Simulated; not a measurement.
# ScIn$_{3}$ from its elements: all-electron against pseudopotential results

```xyz
4
Lattice="4.5395 0.0000 0.0000 0.0000 4.5395 0.0000 0.0000 0.0000 4.5395" Properties=species:S:1:pos:R:3 pbc="T T T"
Sc    0.0000    0.0000    0.0000
In    0.0000    2.2697    2.2697
In    2.2697    0.0000    2.2697
In    2.2697    2.2697    0.0000
```

The cell comes from a relaxation on PAW files under the same functional, begun from a database entry that needn't be the ground state.

Computed with an electronic-structure code; functional PBE, scalar-relativistic. Settings: a Γ-centred 8×8×8 k mesh, Fermi–Dirac smearing of 0.05 eV, no spin polarisation. Methods: LAPW: all electrons, basis error target 0.5 meV/atom; PAW: frozen-core files, cutoff 420 eV.

The elements are taken as In bct, Sc hcp, each relaxed on PAW files under the same functional and computed by the same method as the compound; zero-point and thermal terms are left out.

(1) What is the formation energy by LAPW, and how far do the other methods lie from it?

(2) Give the LAPW value for one formula unit in kJ/mol.

Answers

(1) -0.309 eV/atom; PAW +0.1 meV/atom. The compound is bound against these elements; other compounds of the system weren't compared.

(2) -0.309 eV/atom × 4 atoms × 96.485 kJ/(mol·eV) = -119.3 kJ/mol, at zero temperature and without zero-point motion.

Cost: of two timed runs behind this (inputs of 4 atoms), the shorter took 8.4 s of wall time and the longer 72 s, on one thread of Arm Neoverse V1. Launch command: `dft run input.yaml --threads 1 --pin off --max-ram 3072MiB --backend cpu --events-out ev --progress --plain --runs-dir out`. The hosts were shared with other jobs. The program was a development build.
